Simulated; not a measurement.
K₂SnH₆O₆ — ¹⁷O NMR of the central transition

Cell: a COD entry, ions relaxed with PBE at fixed cell.

Space group R-3:H (No. 148); a = 6.5410, c = 12.8130 Å, γ = 120.00°.

| site | Wyckoff | site symmetry | x | y | z |
| --- | --- | --- | --- | --- | --- |
| K | 6c | 3. | 0.0000 | 0.0000 | 0.2896 |
| Sn | 3a | -3. | 0.0000 | 0.0000 | 0.0000 |
| H | 18f | 1 | 0.7701 | 0.6623 | 0.4711 |
| O | 18f | 1 | 0.8740 | 0.6302 | 0.4265 |

One atom of each set is listed; the run and its k-mesh use a cell of 15 atoms with edges of 5.70, 5.70, 5.70 Å.

Computed with an electronic-structure code: DFT, r2SCAN, plane waves and PAW, scalar-relativistic, 500 eV cutoff, Γ-centred 5×5×5 k-points, Fermi–Dirac smearing 0.02 eV.

¹⁷O has I = 5/2 and Q = -25.58 mb (Pyykkö 2018); at 23.5 T its Larmor frequency is ν₀ = 135.7 MHz. Only the quadrupole interaction is simulated: positions count from each site's isotropic chemical shift, and J coupling is left out, as are shift anisotropy and dipolar coupling, which fast spinning averages.

Simulated pattern of one O site (fast magic-angle spinning, Gaussian broadening 0.3 kHz):

```tsv
offset (kHz)	height
-5.785	0
-5.588	2
-5.391	7
-5.194	13
-4.996	18
-4.799	19
-4.602	20
-4.405	21
-4.208	22
-4.011	24
-3.813	25
-3.616	27
-3.419	30
-3.222	39
-3.025	66
-2.828	95
-2.631	100
-2.433	92
-2.236	73
-2.039	59
-1.842	51
-1.645	46
-1.448	42
-1.250	39
-1.053	36
-0.856	34
-0.659	32
-0.462	30
-0.265	28
-0.068	19
0.130	4
0.327	0
```

(1) Which |C_Q| and η does the pattern imply?

Answers

(1) The pattern spans 5.48 kHz before broadening and its centre of gravity is at -2.45 kHz, which fixes P_Q; the places of the horns and steps fix η. That gives P_Q = 7.44 MHz, |C_Q| = 6.63 MHz and η = 0.88. The sign of C_Q can't be read from the pattern.

The largest force is 0.4 eV/Å, so the atoms aren't at the calculated equilibrium and relaxing them would move these values. Without spin–orbit coupling (the program notes it for Sn) the gradients can shift by some per cent, and by up to a factor of two, as the program warns. The entry's hydrogen positions were far off; the other atoms hardly move on relaxation.

The run took 48 s of wall time (48 s of CPU time) and 0.88 GiB at its peak, on 1 thread of Arm Neoverse V1 (aarch64; 28 cores open to the job, memory cap 2.5 GiB, no GPU), a shared host with a load of 1.0 a core.
